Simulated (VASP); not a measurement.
A run of VASP 6.6.1 is set up as follows.

The input INCAR:

```
PREC     = Accurate       # precision mode
ENCUT    = 520            # plane-wave cutoff, eV
EDIFF    = 1E-6           # SCF threshold, eV
ISMEAR   = -1             # smearing method
SIGMA    = 0.02           # smearing width, eV
LREAL    = Auto         
LASPH    = True           # aspherical terms in the spheres
NELM     = 150            # most SCF steps
ALGO     = Normal         # electronic algorithm
ISIF     = 2              # what is computed and relaxed
LWAVE    = False          # write WAVECAR
LCHARG   = False          # write CHGCAR
ISPIN    = 2              # spin polarisation
MAGMOM   = 0 0 0 0 0 0 0 0 0 0 0 0 0 0 0 0 0 0 0 0 0 0 0 0 0 0 0 0 0 0 0 0 1 # initial moments
LORBIT   = 11             # projections on sites
GGA      = PS             # functional
NBANDS   = 92             # bands
```

File KPOINTS:

```
Automatic mesh
0
Gamma
  1 1 1
```

The input POSCAR:

```
B16N17
1.0
   10.0400000000      0.0000000000      0.0000000000
   -5.0200000000      8.6948950000      0.0000000000
    0.0000000000      0.0000000000     13.0000000000
B N
16 17
Direct
    0.0000000000      0.0000000000      0.0769231000
    0.0000000000      0.2500000000      0.0769231000
    0.0000000000      0.5000000000      0.0769231000
    0.0000000000      0.7500000000      0.0769231000
    0.2500000000      0.0000000000      0.0769231000
    0.2500000000      0.2500000000      0.0769231000
    0.2500000000      0.5000000000      0.0769231000
    0.2500000000      0.7500000000      0.0769231000
    0.5000000000      0.0000000000      0.0769231000
    0.5000000000      0.2500000000      0.0769231000
    0.5000000000      0.5000000000      0.0769231000
    0.5000000000      0.7500000000      0.0769231000
    0.7500000000      0.0000000000      0.0769231000
    0.7500000000      0.2500000000      0.0769231000
    0.7500000000      0.5000000000      0.0769231000
    0.7500000000      0.7500000000      0.0769231000
    0.1666667000      0.0833333000      0.0769231000
    0.1666667000      0.3333333000      0.0769231000
    0.1666667000      0.5833333000      0.0769231000
    0.1666667000      0.8333333000      0.0769231000
    0.4166667000      0.0833333000      0.0769231000
    0.4166667000      0.3333333000      0.0769231000
    0.4166667000      0.5833333000      0.0769231000
    0.4166667000      0.8333333000      0.0769231000
    0.6666667000      0.0833333000      0.0769231000
    0.6666667000      0.3333333000      0.0769231000
    0.6666667000      0.5833333000      0.0769231000
    0.6666667000      0.8333333000      0.0769231000
    0.9166667000      0.0833333000      0.0769231000
    0.9166667000      0.3333333000      0.0769231000
    0.9166667000      0.5833333000      0.0769231000
    0.9166667000      0.8333333000      0.0769231000
    0.2455287000      0.2439840000      0.1984615000
```

Potentials or basis: VASP PAW PBE potentials, release 64 (B, N).

The run is started by

```bash
$ cat potpaw_PBE.64/B/POTCAR potpaw_PBE.64/N/POTCAR > POTCAR
$ mpirun -np 1 vasp_gam > vasp.out
```

Question: Estimate the band gap on the k mesh.

Answer: 1.14 eV, direct.

Question: What does it give for the largest force?

Answer: 3.767 eV/Å.

Question: Predict the net moment.

Answer: 3.00 μB per cell.

Question: What does it give for the site moments?

Answer: B +0.01, +0.00, -0.00; N +0.13, +0.00, +0.02, +0.01, +1.50 μB.

Forces on the atoms (eV/Å):
```
B   -0.027 -0.123  0.007
B   -0.115  0.032  0.023
B   -0.011  0.008  0.014
B    0.001 -0.011  0.015
B    0.026 -0.121  0.008
B    0.012  0.047  1.102
B   -0.080  0.075  0.027
B   -0.020 -0.010  0.006
B    0.033 -0.021  0.017
B    0.110  0.029  0.029
B    0.077  0.074  0.032
B    0.000  0.038  0.016
B   -0.035 -0.021  0.017
B    0.000  0.019  0.006
B    0.012  0.008  0.014
B    0.020 -0.010  0.006
N    0.009 -1.796 -1.853
N   -1.392  0.832 -1.629
N    0.030 -0.015  0.004
N    0.001  0.033  0.007
N   -0.034  0.027 -0.021
N    1.342  0.794 -1.549
N    0.002 -0.040 -0.023
N    0.008  0.005 -0.009
N    0.000 -0.007 -0.009
N   -0.030 -0.022  0.001
N   -0.031 -0.014  0.003
N   -0.007  0.005 -0.009
N    0.036  0.026 -0.020
N    0.030 -0.021  0.002
N   -0.001 -0.004 -0.005
N   -0.001  0.035  0.007
N    0.036  0.149  3.764
```

Caveat: the PAW data sets were made with another functional, which shifts forces and pressure a little. PBEsol gaps usually lie below the measured ones, often by a third to a half.

Time and hardware: the PBEsol single point behind this (33 atoms in its input) took 13 min of wall time on one MPI rank of Intel Xeon Platinum 8488C (Sapphire Rapids). The host was shared with other jobs, which can slow a run.
